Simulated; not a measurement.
The calculation used DFT PBE, scalar-relativistic, plane waves, PAW. Settings: cutoff 420 eV, Γ-centred meshes spaced at most about 0.3 Å⁻¹, and about 0.25 Å⁻¹ or finer for metals (2π included), Gaussian smearing. No spin polarisation.

Temperature and zero-point effects are left out.

Compare these two cells of Y3As, each relaxed at this level.

A.

Space group Pm-3m (No. 221). a = 4.661 Å, b = 4.661 Å, c = 4.661 Å, α = 90.00°, β = 90.00°, γ = 90.00°
```
atom  site  symmetry       x       y       z
   Y    3c    4/mm.m  0.0000  0.5000  0.5000
  As    1a      m-3m  0.0000  0.0000  0.0000
```

B.

Space group I4/mmm (No. 139). a = 4.488 Å, b = 4.488 Å, c = 10.442 Å, α = 90.00°, β = 90.00°, γ = 90.00°
```csv
atom,site,symmetry,x,y,z
Y,2b,4/mmm,0.5000,0.5000,0.0000
Y,4d,-4m2,0.5000,0.0000,0.2500
As,2a,4/mmm,0.0000,0.0000,0.0000
```

Question: Which placement of the atoms is lower in energy, and by how much?

Answer: They are level within the accuracy (2 meV/atom apart, with B the lower in these runs). The two share one framework of sites and differ in which element sits where. A has the Cu3Au (L1_2) type, space group Pm-3m (No. 221), 25.3 Å³/atom and no gap on its mesh; B has the TiAl3 (D0_22) type, space group I4/mmm (No. 139), 26.3 Å³/atom and no gap. Counting Y atoms around As (those within 1.25 times the shortest such distance or 1.15 times the sum of covalent radii), A and B both have As 12. Both come from invented guesses.

The k mesh leaves some 4 meV/atom of noise in the energy of each metallic cell. Cells relaxed within their symmetry can be saddle points.
